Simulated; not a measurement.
## What a trial cell of Cd3Br relaxes into

All numbers below come from DFT PBE, scalar-relativistic, plane waves, PAW. Cutoff 420 eV, Γ-centred k mesh, Gaussian smearing, no spin polarisation in the final step.

The start puts Cd3Br on the anti-ReO3 structure type (Pm-3m, No. 221), with Br in place of Re, Cd in place of O, at a guessed volume.

```
Cd Br
1.0
     5.03800    0.00000    0.00000
     0.00000    5.03800    0.00000
     0.00000    0.00000    5.03800
Cd Br
3 1
Direct
  0.50000 0.00000 0.00000
  0.00000 0.50000 0.00000
  0.00000 0.00000 0.50000
  0.00000 0.00000 0.00000
```

Cell and atoms relax at zero pressure; the relaxation can't lower the symmetry of the start. After a coarse first stage the cell is made exact in the group found at 0.06 Å.

Energies over the elements count from the elements' standard structures at the same level, with no empirical corrections.

**Question.** Which crystal results?

**Answer.** It keeps Pm-3m (No. 221). The result has the ReO3 structure. Conventional cell: a = 6.468 Å. Around Cd lie 2 Br at 3.23 Å; Br has 6 Cd at 3.23 Å.

```xyz
4
Lattice="6.4678 0.0000 0.0000 0.0000 6.4678 0.0000 0.0000 0.0000 6.4678" Properties=species:S:1:pos:R:3 pbc="T T T"
Cd    3.2339    0.0000    0.0000
Cd    0.0000    3.2339    0.0000
Cd    0.0000    0.0000    3.2339
Br    0.0000    0.0000    0.0000
```

**Question.** What are its volume, energy, density and gap?

**Answer.** The volume per atom is 67.64 Å³ and the density is 2.56 g/cm³. The energy over the elements is 0.40 eV/atom and the gap on the 8×8×8 mesh is 0 eV (a metal).

The final run used a 8×8×8 mesh on its 4-atom cell and 0.10 eV smearing. The k mesh leaves about 4 meV/atom of noise in metals. Symmetry constrained the relaxation, so the result can be a saddle point.

Cost: 3 runs of about 1.1 core-minutes in all, on Intel Xeon 6975P-C (Granite Rapids) (shared hosts).